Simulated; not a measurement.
# What DFT gives for YGeAu

```
CELL_PARAMETERS angstrom
4.46616 0.00000 0.00000
-2.23308 3.86781 0.00000
0.00000 0.00000 7.33969
ATOMIC_POSITIONS crystal
Y 0.00000 0.00000 0.96280
Y 0.00000 0.00000 0.46280
Au 0.33330 0.66670 0.25000
Au 0.66660 0.33330 0.75000
Ge 0.33330 0.66670 0.67050
Ge 0.66660 0.33330 0.17050
```

The numbers come from plane-wave PAW DFT: r2SCAN, no spin polarisation, 500 eV, 9×9×5 Γ-centred k points, fermi-dirac occupations (width 0.0841 eV). Nothing was relaxed.

(1) Which element gives electrons and which takes them?

(2) Metal or insulator?

(3) Are the atoms at rest?

(4) What do density and ELF say about some of the short contacts?

Origin: a known structure type with other elements, at an estimated volume, so it need not be a known compound.

Answers

(1) Bader charges in e: Y +1.77, Ge -0.55, Au -1.22. In the mean Y gives up most and Au takes most.

(2) It is a metal, with about 0.25 states/eV a cell as the mean within 0.25 eV of the Fermi level, mostly Y d (53 %) and Ge p (22 %).

(3) Nearly at rest: the largest force is 0.004 eV/Å.

(4) Au–Ge at 2.64 Å: least valence density 0.40 e/Å³ and ELF 0.42 there. Y–Ge at 3.00 Å: least valence density 0.17 e/Å³ and ELF 0.14 there. Y–Au at 3.01 Å: least valence density 0.21 e/Å³ and ELF 0.14 there. These are pseudo-fields; inside the PAW spheres they differ from the all-electron ones.

Run time: the run behind this (6 atoms in its input) took 81 s of wall time on one thread (processor not recorded). The program was a development build.
